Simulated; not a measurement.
The calculation used DFT PBE, scalar-relativistic, plane waves, PAW. Cutoff 420 eV, Γ-centred 6×6×4 mesh (12-atom cell), Gaussian smearing of 0.02 eV, no spin polarisation.

Formation energies are uncorrected and refer to the elements' standard structures at the same level.

Task: Suggest a trial structure for an orthorhombic semiconductor made of Be, Cd and Se, with a gap near 2.3 eV, a formation energy near −0.71 eV/atom and about 21 Å³ per atom, in a cell of 12 atoms. Its symmetry should be Cmc2_1 (No. 36).

Result: Be2CdSe3, space group Cmc2_1 (No. 36). Be is surrounded by 4 Se at 2.25–2.27 Å; Cd has 4 Se at 2.66–2.67 Å; Se on a site of symmetry 1 is surrounded by 3 Be at 2.25–2.27 Å and 1 Cd at 2.67 Å; Se on a site of symmetry m is surrounded by 2 Be at 2.25 Å and 2 Cd at 2.66–2.67 Å.

```
Be Cd Se
1.0
     5.82191   -3.36701    0.00000
     5.82191    3.36701    0.00000
     0.00000    0.00000    6.32447
Be Cd Se
4 2 6
Cartesian
  3.8115 1.0683 3.2065
  3.8115 -1.0683 0.0442
  7.8324 -1.0683 0.0442
  7.8324 1.0683 3.2065
  5.8219 2.1761 0.0229
  5.8219 -2.1761 3.1852
  8.0384 0.9842 5.4691
  3.6054 0.9842 5.4691
  5.8219 -1.9328 5.8368
  3.6054 -0.9842 2.3069
  8.0384 -0.9842 2.3069
  5.8219 1.9328 2.6745
```

- Volume per atom: 20.66 Å³
- Density: 4.92 g/cm³
- Formation energy: −0.713 eV/atom
- Gap on the 6×6×4 mesh of the 12-atom cell: 2.35 eV

The cell was found from a proposed guess, not taken from experiment. The answer needn't be unique; the calculation gave this one.

Kohn–Sham gaps at this level usually fall short of measured ones. The reference form of Se is held partly by dispersion forces, which this level lacks. A later test with randomly moved atoms came back to the same energy, though modes that don't fit the test's cell weren't probed.

Of two of the runs behind this (PBE cell relaxation; inputs of 12 atoms), the shorter took 72 s of wall time and the longer 8.3 min, on one thread of Arm Neoverse V1. Launch command: `dft run input.yaml --threads 1 --pin off --max-ram 2560MiB --backend cpu --events-out ev --progress --plain --runs-dir out`. The hosts were shared with other jobs. The program was a development build.
